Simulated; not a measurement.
Crystal: WS2.

```
CELL_PARAMETERS angstrom
-2.18592 2.18592 3.19240
2.18592 -2.18592 3.19240
2.18592 2.18592 -3.19240
ATOMIC_POSITIONS crystal
W 0.00000 0.00000 0.00000
S 0.75000 0.25000 0.50000
S 0.50000 0.50000 0.00000
```

The cell was built by a generator and needn't be a form met in nature.

```yaml
Program: an electronic-structure code
Task: relaxation of cell and atoms
Functional: PBE
Potentials_or_basis: all-electron LAPW, scalar-relativistic
Basis_error_allowed: 0.002 eV/atom
k_mesh: 7 × 7 × 7
Occupations: fermi-dirac, width 0.05 eV
Spin: no spin polarisation
```

At the start: volume 20.34 Å³/atom.

Where does the relaxation end?

Over 15 steps the energy falls by 739.0 meV/atom and the volume is 16.77 Å³/atom (-17.6 %); space group I-4m2 (No. 119, to 0.05 Å).

The path:
```csv
step,energy change (eV),largest force (eV/Å),volume (Å³)
1,0.0000,0.0000,61.02
2,-0.7232,0.0000,52.74
3,-0.8029,0.0000,47.00
4,-0.8357,0.0000,49.09
5,-0.8391,0.0000,48.93
6,-0.8560,0.0000,48.96
7,-1.0048,0.0000,48.97
8,-1.3173,0.0000,48.74
9,-1.6718,0.0000,48.23
10,-1.9311,0.0000,48.02
11,-2.0804,0.0000,48.43
12,-2.1669,0.0000,49.24
13,-2.2171,0.0000,50.31
14,-2.2171,0.0000,50.30
15,-2.2171,0.0000,50.30
```

Final structure:
```xyz
3
Lattice="-1.7287 1.7287 4.2078 1.7287 -1.7287 4.2078 1.7287 1.7287 -4.2078" Properties=species:S:1:pos:R:3 pbc="T T T"
W     0.0000    0.0000    0.0000
S     0.0000    1.7287    2.1039
S     0.0000    0.0000    4.2078
```

Caveat: the k mesh is thin for a metal, which can move the energy by tens of meV per atom; the volume moved by over 15 %.

Timing: the PBE cell relaxation behind this (3 atoms in its input) took 5.1 min of wall time on 2 threads of Arm Neoverse N1, with a peak memory of 0.38 GiB. The command was `dft run input.yaml --threads 2 --pin off --max-ram 6144MiB --backend cpu --events-out ev --progress --plain --runs-dir out`. The host was shared, and the program was a development build.
